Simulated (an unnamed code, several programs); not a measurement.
NaTlTe2, ordered on the wurtzite lattice (Pmn2_1) with 8 atoms a cell, relaxed with PBE in the unnamed code (plane waves, PAW): the symmetry is Pmn2_1 (No. 31, orthorhombic); a = 4.769 Å, b = 9.127 Å, c = 7.708 Å in the conventional setting, 41.94 Å³ an atom. Na has 4 Te at 3.04–3.28 Å; Tl has 4 Te at 2.77–3.01 Å; Te has 1 Tl at 2.77 Å and 3 Na at 3.04–3.05 Å; Te has 3 Tl at 3.01 Å and 1 Na at 3.28 Å. The cell was then scaled with its shape and fractional coordinates held, which makes it stiffer than a relaxed compression. The structure was generated, not taken from experiment, and needn't be the ground state; spin polarisation is off.

```tsv
V (Å³/atom)	E (meV/atom)
39.422	12.28
41.938	0.00
43.196	1.95
44.454	8.12
```

Question: Pass a cubic E = c₀ + c₁u + c₂u² + c₃u³, with u = V − 42.252 Å³, through these points.

Answer: c₀ = 0.04, c₁ = +0.630, c₂ = 1.542, c₃ = -0.0737 (meV and Å³).

Question: Where is the minimum, and what bulk modulus follows?

Answer: dE/du = 0 at u = -0.201, so V₀ = 42.05 Å³. B = V₀ d²E/dV² = 42.05 × (2c₂ + 6c₃u) = 42.05 × 3.173 = 133 meV/Å³, and 1 meV/Å³ is 0.16022 GPa: 21 GPa. A third-order Birch-Murnaghan fit to all five points gives 42.05 Å³ and 21 GPa.

Question: Predict the energy and the pressure at the withheld volume, 40.680 Å³.

Answer: With u = -1.572: E ≈ 3.15 meV and P = −dE/dV ≈ +0.76 GPa. The run gives 3.11 meV and, from its stress, +0.76 GPa.

Timing: 5 of the runs behind this (PBE single point; inputs of 8 atoms) took 14 to 16 s of wall time each (median 14 s), on 2 threads of Arm Neoverse V1. Launch command: `dft run input.yaml --threads 2 --pin off --max-ram 3686MiB --backend cpu --events-out ev --progress --plain --runs-dir out`. The hosts were shared, so the times are rough. The unnamed code was a development build.
